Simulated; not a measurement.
Method: DFT PBE, scalar-relativistic, plane waves, PAW. Settings: cutoff 420 eV, Γ-centred meshes spaced at most about 0.3 Å⁻¹, and about 0.25 Å⁻¹ or finer for metals (2π included), Gaussian smearing. Collinear spin in cells that started with moments and kept them past the coarse steps, no spin elsewhere.

These are static total energies at zero pressure. All come from trial cells, and lower structures may exist.

Task: Order these relaxed structures of Ti4N3O by energy, lowest first, with the energy over the lowest of them.
A. Space group P4/mmm (No. 123), tetragonal, a = 3.011 Å, c = 8.520 Å. Ti on a site of symmetry 4/mmm has 6 N at 2.13–2.14 Å; around Ti on a site of symmetry 4mm lie 5 N at 2.05–2.13 Å and 1 O at 2.21 Å; around N on a site of symmetry 4mm lie 6 Ti at 2.12–2.14 Å; O is surrounded by 6 Ti at 2.13–2.21 Å; 2 more sites not described.
B. Space group P-6m2 (No. 187), hexagonal, a = 2.890 Å, c = 10.908 Å. Around Ti on its first site lie 3 N at 2.11 Å, 3 O at 2.20 Å, 1 Ti at 2.68 Å and 7 Ti at 2.85–2.89 Å; around Ti on its second site lie 6 N at 2.15–2.17 Å, 2 Ti at 2.68–2.70 Å and 6 Ti at 2.89 Å; N on a site of symmetry 3m is surrounded by 6 Ti at 2.11–2.17 Å and 1 O at 2.72 Å; O is surrounded by 6 Ti at 2.20 Å, 2 N at 2.72 Å and 6 O at 2.89 Å; 1 more site not described.

Result: A (0 meV/atom), B (207 meV/atom). Forms: A N and O ordered on rock salt sites, P4/mmm, no spin; B N and O ordered on tungsten carbide sites, P-6m2, moments up to 0.4 μB. Counting N or O atoms around Ti (for each partner element, those within 1.25 times its shortest distance or 1.15 times the sum of covalent radii, where it is the nearest in units of that sum or under 1.3): A has Ti 6; B has Ti 6.

The magnetic state reached may not be the lowest. Cells relaxed within their symmetry can be saddle points. Some types were kept out of the candidates beforehand, so the set may lack a known form.

Run times: of two of the runs behind this (PBE cell relaxation; inputs of 8 atoms), the shorter needed 1.9 min of wall time and the longer 3.5 min, on one thread of Arm Neoverse V2. Launch command: `dft run input.yaml --threads 1 --pin off --max-ram 2560MiB --backend cpu --events-out ev --progress --plain --runs-dir out`. The hosts were shared, and the program was a development build.
